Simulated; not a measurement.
Computed with an electronic-structure code, DFT PBE, scalar-relativistic, plane waves, PAW. Settings: cutoff 420 eV, Γ-centred meshes spaced at most about 0.3 Å⁻¹, and about 0.25 Å⁻¹ or finer for metals (2π included), Gaussian smearing. No spin polarisation.

Temperature and zero-point effects are left out.

Compare these two cells of TiHg3Sb2, each relaxed at this level.

A.

```cif
data_structure
_symmetry_space_group_name_H-M 'P4mm'
_symmetry_Int_Tables_number 99
_cell_length_a 4.0276
_cell_length_b 4.0276
_cell_length_c 10.1008
_cell_angle_alpha 90.000
_cell_angle_beta 90.000
_cell_angle_gamma 90.000
_cell_volume 163.85
loop_
_atom_site_label
_atom_site_type_symbol
_atom_site_symmetry_multiplicity
_atom_site_Wyckoff_symbol
_atom_site_fract_x
_atom_site_fract_y
_atom_site_fract_z
_atom_site_occupancy
Ti1 Ti 1 a 0.00000 0.00000 0.60252 1
Hg1 Hg 2 c 0.50000 0.00000 0.99446 1
Hg2 Hg 1 b 0.50000 0.50000 0.39745 1
Sb1 Sb 1 b 0.50000 0.50000 0.68442 1
Sb2 Sb 1 a 0.00000 0.00000 0.32669 1
```

B.

```cif
data_structure
_symmetry_space_group_name_H-M 'P6/mmm'
_symmetry_Int_Tables_number 191
_cell_length_a 5.5355
_cell_length_b 5.5355
_cell_length_c 6.0041
_cell_angle_alpha 90.000
_cell_angle_beta 90.000
_cell_angle_gamma 120.000
_cell_volume 159.33
loop_
_atom_site_label
_atom_site_type_symbol
_atom_site_symmetry_multiplicity
_atom_site_Wyckoff_symbol
_atom_site_fract_x
_atom_site_fract_y
_atom_site_fract_z
_atom_site_occupancy
Ti1 Ti 1 a 0.00000 0.00000 0.00000 1
Hg1 Hg 3 g 0.50000 0.00000 0.50000 1
Sb1 Sb 2 c 0.33333 0.66667 0.00000 1
```

Problem. Which is lower in energy, and by how much?

Solution. A is lower, by 0.35 eV/atom. A has space group P4mm (No. 99), 27.3 Å³/atom and no gap on its mesh; B has space group P6/mmm (No. 191), 26.6 Å³/atom and no gap. Counting Sb atoms around Hg and Ti (those within 1.25 times the shortest such distance or 1.15 times the sum of covalent radii, 1.27 where that leaves under three; the shortest distance is added where it exceeds 1.18 times the sum of covalent radii; a slash parts the counts of unlike sites), A has Ti 5, Hg 4 from 3.7 Å/5 and B has Ti 6, Hg 4 from 3.4 Å. Even the lower one lies +0.06 eV/atom against the reference forms of the elements (uncorrected), so neither is stable at this level. In A, Ti has 1 Sb at 2.79 Å, 4 Sb at 2.97 Å, 4 Hg at 3.52 Å and 4 Ti at 4.03 Å; around Hg on a site of symmetry 2mm lie 4 Hg at 2.85 Å; Sb on its first site has 1 Hg at 2.90 Å and 4 Ti at 2.97 Å; 2 more sites not described. In B, around Ti lie 6 Sb at 3.20 Å and 12 Hg at 4.08 Å; around Hg lie 4 Hg at 2.77 Å and 4 Sb at 3.40 Å; Sb has 3 Ti at 3.20 Å, 3 Sb at 3.20 Å and 6 Hg at 3.40 Å. Both come from invented guesses. The lowest form computed isn't among them: it has space group P-4m2 (No. 115), 25.2 Å³/atom and lies 7 meV/atom below the best shown.

Weakly bound directions are ill-defined at this level, which has no dispersion term (P4mm), and this can change margins and order among such cells. These runs have no spin–orbit coupling, which can matter for Hg and Sb. Cells relaxed within their symmetry can be saddle points. Some structure types and database cells were kept out of the candidates from the start, so a known form may be missing.
